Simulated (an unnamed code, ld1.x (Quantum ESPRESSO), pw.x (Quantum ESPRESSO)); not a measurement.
## From atom to crystal: PAW potential for Mn

Mn (Z = 25), PAW, made with ld1.x (Quantum ESPRESSO) 7.5 (PBEsol, scalar-relativistic). Core [Ne], reference 3s2 3p6 3d5 4s2 4p0. Waves: 3s (bound): rcut 1.55, rcutus 1.75 bohr; 4s (bound): rcut 1.55, rcutus 1.75 bohr; 3p (bound): rcut 1.25, rcutus 1.45 bohr; 4p (bound, empty): rcut 1.25, rcutus 1.45 bohr; 3d (bound): rcut 1.40, rcutus 1.75 bohr; 3d channel at 0.05 Ry: rcut 1.40, rcutus 1.75 bohr. Local part: all-electron potential smoothed inside 1.45 bohr (lloc = -2). Core correction: Bessel-smoothed model core inside 0.90 bohr. Augmentation charge: BESSEL, radius 1.25 bohr.

Crystal test: sc Mn in pw.x 7.5, no spin, 14³ k-points, Fermi–Dirac smearing 0.01 Ry, cutoffs 85/680 Ry. The reference is all-electron LAPW (unnamed code) with the same functional, mesh and smearing; V0 and B0 come from Birch–Murnaghan fits to the pressures at five volumes. Errors are pseudo minus all-electron; Δ is the rms difference of the E(V) curves that follow from these fits, minima aligned, over ±6 % about the mean V0. Mesh and smearing are coarse, so the numbers serve the comparison and aren't converged zero-temperature values; the lattice is a test structure that the element need not adopt. Spin polarisation and strong correlation are left out, which matters for this element.

All-electron: a0 = 2.255 Å (V0 = 11.46 Å³/atom), B0 = 232.2 GPa.

How far does the potential miss the all-electron equation of state?

mean pressure error (GPa): -3.63; a0 (Å): 2.243; a0 error (%): -0.51; B0 error (%): +5.5; Δ (meV/atom): 9.1. This is a poor potential for the solid. Atomic configuration tests: test run stopped at test 4 of 7 (negative rho), 1 before it not solved.

| V (Å³/atom) | P all-electron (GPa) | P pseudo (GPa) |
| --- | --- | --- |
| 10.873 | 13.75 | 9.97 |
| 11.159 | 6.61 | 2.88 |
| 11.445 | 0.36 | -3.29 |
| 11.731 | -5.11 | -8.67 |
| 12.017 | -9.90 | -13.32 |

At the middle volume, how do free energy and pressure move when the wave cutoff is lowered (ecutrho held at 680 Ry)?

| cutoff (Ry) | shift of F (meV/atom) | shift of P (GPa) |
| --- | --- | --- |
| 38 | +574.1 | -10.41 |
| 51 | +152.8 | -8.40 |
| 68 | +9.6 | +0.11 |

The run at the middle volume (120 k-points, 8 iterations) took about 21 s on one core of a shared host (Neoverse-V1, 32 threads, 247 GiB, load 18).
